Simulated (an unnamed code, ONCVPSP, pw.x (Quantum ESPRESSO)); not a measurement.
pw.x on fcc Hg: one setting changed

Potential: optimised norm-conserving Vanderbilt (ONCV), ONCVPSP 4.0.1.1 (patched build), PBE; core [Kr] 4d10 4f14 5s2, reference 5p6 5d10 6s2; waves: 6s: rc 2.42 bohr, ncon 4, nbas 9, qcut 2.6 1/bohr, 2 projectors, debl 2.9 Ha; 5p: rc 1.78 bohr, ncon 4, nbas 7, qcut 7.3 1/bohr, 2 projectors, debl 0.6 Ha; 5d: rc 1.54 bohr, ncon 5, nbas 8, qcut 8.8 1/bohr, local; local part: the d channel; core correction: Teter function, fcfact 2.75, rcfact 1.65. In the p channel the program set the typed energies aside and used -2.444, 0.250 Ha.

The reference run (k-mesh 11³, cutoffs 90/360 Ry, Fermi–Dirac 0.01 Ry, mixing_beta 0.4, conv_thr 1e-9, no spin) gives -0.03 GPa at 30.898 Å³/atom, where all-electron LAPW gives 0.02 GPa. This run, with its own iteration cap, changes tot_charge to -2, a wrong or extreme entry chosen on purpose.

```
&control
  calculation='scf', prefix='x', pseudo_dir='./', outdir='./tmp', tstress=.true., disk_io='none'
/
&system
  ibrav=0, nat=1, ntyp=1, ecutwfc=90, ecutrho=360, nbnd=17,
  occupations='smearing', smearing='fd', degauss=0.01, tot_charge=-2
/
&electrons
  conv_thr=1e-09, mixing_beta=0.4, electron_maxstep=70
/
ATOMIC_SPECIES
Hg 1.0 Hg.UPF
CELL_PARAMETERS angstrom
  0.00000000 2.49057787 2.49057787
  2.49057787 0.00000000 2.49057787
  2.49057787 2.49057787 0.00000000
ATOMIC_POSITIONS crystal
Hg 0.0000 0.0000 0.0000
K_POINTS automatic
11 11 11 0 0 0
```

```bash
pw.x < Hg.scf.in > Hg.scf.out
```

Q: How does the run end?

A: It converges in 10 iterations; the free energy moves by +22.98 eV/atom and the pressure by +161.18 GPa. The cell is charged against a uniform background, so energy and pressure depend on the zero of the potential and are not those of the crystal.

```
Message from routine setup:
     using ibrav=0 with symmetry is DISCOURAGED, use correct ibrav instead
     lattice parameter (alat)  =       6.6560  a.u.
     unit-cell volume          =     208.5100 (a.u.)^3
     number of electrons       =        20.00
     number of Kohn-Sham states=           17
     kinetic-energy cutoff     =      90.0000  Ry
     charge density cutoff     =     360.0000  Ry
     scf convergence threshold =      1.0E-09
     Exchange-correlation= PBE
     number of k points=    56  Fermi-Dirac smearing, width (Ry)=  0.0100
     iteration #  1     ecut=    90.00 Ry     beta= 0.40
     total energy              =    -248.03175637 Ry
     estimated scf accuracy    <       7.16110098 Ry
     iteration #  2     ecut=    90.00 Ry     beta= 0.40
     total energy              =    -250.01360058 Ry
     estimated scf accuracy    <       0.08627935 Ry
     iteration #  3     ecut=    90.00 Ry     beta= 0.40
     total energy              =    -250.01639026 Ry
     estimated scf accuracy    <       0.00908388 Ry
     iteration #  4     ecut=    90.00 Ry     beta= 0.40
     total energy              =    -250.01970708 Ry
     estimated scf accuracy    <       0.00374469 Ry
     iteration #  5     ecut=    90.00 Ry     beta= 0.40
     total energy              =    -250.02059134 Ry
     estimated scf accuracy    <       0.00002302 Ry
     iteration #  6     ecut=    90.00 Ry     beta= 0.40
     total energy              =    -250.02058825 Ry
     estimated scf accuracy    <       0.00001843 Ry
     iteration #  7     ecut=    90.00 Ry     beta= 0.40
     total energy              =    -250.02059048 Ry
     estimated scf accuracy    <       0.00000077 Ry
     iteration #  8     ecut=    90.00 Ry     beta= 0.40
     total energy              =    -250.02059058 Ry
     estimated scf accuracy    <       0.00000006 Ry
     iteration #  9     ecut=    90.00 Ry     beta= 0.40
     total energy              =    -250.02059059 Ry
     estimated scf accuracy    <          3.0E-09 Ry
     iteration # 10     ecut=    90.00 Ry     beta= 0.40
     the Fermi energy is    12.9677 ev
!    total energy              =    -250.02059059 Ry
     estimated scf accuracy    <          8.8E-10 Ry
     smearing contrib. (-TS)   =      -0.00187659 Ry
     The total energy is F=E-TS. E is the sum of the following terms:
     one-electron contribution =    -110.27121686 Ry
     hartree contribution      =      63.85192289 Ry
     xc contribution           =     -45.78659365 Ry
     ewald contribution        =    -157.81282639 Ry
     convergence has been achieved in  10 iterations
          total   stress  (Ry/bohr**3)                   (kbar)     P=     1611.46
     Message from routine punch:
     Nothing written, as per user request (disk_io='none')
```

The run took about 2.1 min on one core of a shared host (Neoverse-N1, 64 threads, 124 GiB, load 55).

The version of Quantum ESPRESSO was 7.5.
